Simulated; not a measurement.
**Structures of Y3Ir: which is lowest?**

Plane-wave DFT with scalar-relativistic PAW potentials, cutoff 420 eV, Γ-centred meshes chosen by cell and gap, Gaussian smearing with energies taken to zero width. Every cell was relaxed (cell and atoms) in a run of its own, within the symmetry of its start. Functional: PBE.

Relaxed structures (starts from databases or built by putting these elements on another compound's sites):
A. Fm-3m, 4 atoms in the computed cell, a = 7.278 Å; sites (symmetry × multiplicity) Y -43m × 8 + m-3m × 4, Ir m-3m × 4; start: built
B. I4/mmm, 4 atoms in the computed cell, a = 4.338 Å, c = 10.402 Å; sites (symmetry × multiplicity) Y -4m2 × 4 + 4/mmm × 2, Ir 4/mmm × 2; start: built
C. Pm-3m, 4 atoms in the computed cell, a = 4.618 Å; sites (symmetry × multiplicity) Y 4/mm.m × 3, Ir m-3m × 1; start: built

Question: Rank them by energy. Could pressure change the order?

Answer:
```csv
structure,group,E − E(lowest) (meV/atom),V (Å³/atom),gap on mesh (eV)
C,Pm-3m,0.0,24.62,0.00
A,Fm-3m,31,24.09,0.00
B,I4/mmm,41,24.46,0.00
```

C is lowest, 31 meV/atom under A. The two lowest differ in volume by under 3 %, too little for a first-order estimate of what pressure does to that pair (other pairs aren't weighed here); with rigid cells even 3 % in favour of the higher one would need about 7 GPa. Other structures may lie lower than all of these, and vibrations aren't counted.

Spin-orbit coupling is left out, which matters for the bands of heavy elements.

Cost: 3 timed runs behind this (PBE cell relaxation; inputs of 4 atoms) took 28 s to 3.3 min of wall time each, on one thread of Arm Neoverse V2 or Intel Xeon Platinum 8488C (Sapphire Rapids). Launch command: `dft run input.yaml --threads 1 --pin off --max-ram 2560MiB --backend cpu --events-out ev --progress --plain --runs-dir out`. The hosts were shared with other jobs. The program was a development build.
